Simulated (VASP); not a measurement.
# Settings for Ca: self-consistent run

Ca, I4/mmm (no. 139), 1 atom in the cell. PBEsol; PAW potentials Ca_sv (PBE set). VASP 6.6.1.

Wanted: stress within 0.05 GPa.

What the run is for: stress.

POSCAR:
```
Ca
1.0
    0.0000000000      2.7942000000      2.7662580000
    2.7942000000      0.0000000000      2.7662580000
    2.7942000000      2.7942000000      0.0000000000
Ca
1
Direct
    0.0000000000      0.0000000000      0.0000000000
```

The series start from Plane-wave cutoff (eV): 340; Smearing width (eV): 0.1; k-point mesh: 11 × 11 × 11; Precision mode (PREC): Accurate; Electronic threshold (eV): 1e-6; Bands in all (NBANDS): 14; Aspherical gradient terms in the spheres (LASPH): yes; Electronic algorithm: ALGO=Normal; Support grid and gradient cutoff: ADDGRID=False GGA_COMPAT=False; Use of symmetry (ISYM): defaults. Each series keeps the choices made before it, and each single choice may use up half of a tolerance.

## Plane-wave cutoff (eV)

| Plane-wave cutoff (eV) | Stress, largest deviation (GPa) | SCF iterations |
|---|---|---|
| 210 | 2.094 | 12 |
| 260 | 0.278 | 10 |
| 300 | 0.160 | 10 |
| 340 | 0.089 | 10 |
| 400 | 0.023 | 10 |
| 460 | 0.028 | 10 |
| 560 | 0.014 | 10 |
| 700 (reference) | 0.000 | 10 |

Chosen: 560, the loosest value from which every tighter one stays within half of the tolerance.

## Smearing width (eV)

| Smearing width (eV) | Stress, largest deviation (GPa) | SCF iterations |
|---|---|---|
| 0.4 | 0.045 | 10 |
| 0.3 | 0.042 | 10 |
| 0.2 | 0.044 | 10 |
| 0.15 | 0.040 | 10 |
| 0.1 | 0.024 | 10 |
| 0.05 (reference) | 0.000 | 10 |

Chosen: 0.1.

These runs use the 11 × 11 × 11 mesh, and narrower widths need denser meshes.

## k-point mesh

| k-point mesh | Stress, largest deviation (GPa) | SCF iterations |
|---|---|---|
| 4 × 4 × 4 | 0.190 | 10 |
| 5 × 5 × 5 | 0.282 | 10 |
| 6 × 6 × 6 | 0.367 | 10 |
| 7 × 7 × 7 | 0.137 | 10 |
| 9 × 9 × 9 | 0.062 | 10 |
| 11 × 11 × 11 | 0.019 | 10 |
| 14 × 14 × 14 | 0.017 | 10 |
| 16 × 16 × 16 (reference) | 0.000 | 10 |

Chosen: 11 × 11 × 11.

## Precision mode (PREC)

| Precision mode (PREC) | Stress, largest deviation (GPa) | SCF iterations |
|---|---|---|
| SingleN | 0.020 | 10 |
| Normal | 0.001 | 10 |
| Accurate (reference) | 0.000 | 10 |

Chosen: SingleN.

## Electronic threshold (eV)

| Electronic threshold (eV) | Stress, largest deviation (GPa) | SCF iterations | Time (s) |
|---|---|---|---|
| 0.001 | 0.127 | 8 | 15 |
| 0.0001 | 0.039 | 9 | 16 |
| 1e-5 | 0.050 | 9 | 16 |
| 1e-6 | 0.015 | 10 | 20 |
| 1e-7 | 0.001 | 12 | 21 |
| 1e-8 (reference) | 0.000 | 13 | 23 |

Chosen: 1e-6.

## Bands in all (NBANDS)

| Bands in all (NBANDS) | Stress, largest deviation (GPa) | SCF iterations | Time (s) |
|---|---|---|---|
| 6 | 0.016 | 11 | 11 |
| 7 | 0.015 | 11 | 12 |
| 9 | 0.001 | 10 | 14 |
| 11 | 0.003 | 10 | 16 |
| 14 | 0.002 | 10 | 20 |
| 23 (reference) | 0.000 | 10 | 28 |

Chosen: 6.

## Aspherical gradient terms in the spheres (LASPH)

| Aspherical gradient terms in the spheres (LASPH) | Stress, largest deviation (GPa) | SCF iterations | Time (s) |
|---|---|---|---|
| no | 0.000 | 11 | 10 |
| yes (reference) | 0.000 | 11 | 11 |

Chosen: no.

## Electronic algorithm

| Electronic algorithm | Stress, largest deviation (GPa) | SCF iterations | Time (s) |
|---|---|---|---|
| ALGO=Normal | 0.000 | 11 | 10 |
| ALGO=Fast | 0.023 | 15 | 14 |
| ALGO=VeryFast | 0.037 | 62 | 48 |
| ALGO=All ISEARCH=1 | 0.002 | 19 | 14 |
| ALGO=All ISEARCH=0 | 0.002 | 19 | 14 |
| ALGO=Damped TIME=0.4 | no result | 120 | 54 |
| ALGO=Damped TIME=0.1 | no result | 120 | 54 |

Chosen: ALGO=Normal; no other choice that stays within half of the tolerance saves 30 % of the time.

All of these runs have EDIFF = 1e-6, as chosen above, so part of the differences may be unfinished self-consistency or another electronic state.

## Support grid and gradient cutoff

| Support grid and gradient cutoff | Stress, largest deviation (GPa) | SCF iterations | Time (s) |
|---|---|---|---|
| ADDGRID=False GGA_COMPAT=False | 0.000 | 11 | 10 |
| ADDGRID=True GGA_COMPAT=False | 0.014 | 11 | 10 |
| ADDGRID=False GGA_COMPAT=True | 0.003 | 11 | 10 |

Chosen: ADDGRID=False GGA_COMPAT=False.

## Use of symmetry (ISYM)

| Use of symmetry (ISYM) | Stress, largest deviation (GPa) | SCF iterations | Time (s) |
|---|---|---|---|
| defaults | 0.000 | 11 | 10 |
| ISYM=1 | 0.000 | 11 | 10 |
| ISYM=0 | 0.000 | 11 | 48 |
| ISYM=-1 | 0.000 | 11 | 94 |

Chosen: defaults.

## All choices together

| Input | Stress, largest deviation (GPa) |
|---|---|
| the program's defaults (naive) | 0.158 |
| chosen settings | 0.015 |
| reference settings throughout | 0.000 |

The tolerance is met.

Values of the reference run: Stress: -1.005, 0, 0, 0, -1.005, 0, 0, 0, -0.9487 GPa.

## The input

INCAR:
```
GGA = PS
ISMEAR = 1
SIGMA = 0.1
LWAVE = False
LCHARG = False
ISIF = 2
PREC = SingleN
LASPH = False
LREAL = False
ALGO = Normal
EDIFF = 1E-6
NELM = 120
GGA_COMPAT = False
ENCUT = 560
NBANDS = 6
ADDGRID = False
```

KPOINTS:
```
Automatic mesh
0
Gamma
  11 11 11
  0 0 0
```

Commands:
```
cat potpaw_PBE.64/Ca_sv/POTCAR > POTCAR
mpirun -np 1 vasp_std > vasp.out
```

The chosen input took VASP 6.6.1 10 s on 1 core (AMD EPYC 9R14 (Zen 4)), a shared host.

## An input that fails: mixing far too strong

VASP's message: ERROR FEXCP: supplied Exchange-correletion table is too small, maximal index : 8385.

Changes against the starting input:
```
- NELM = 120
+ NELM = 57
+ IMIX = 1
+ AMIX = 2.5
+ BMIX = 0.0001
```
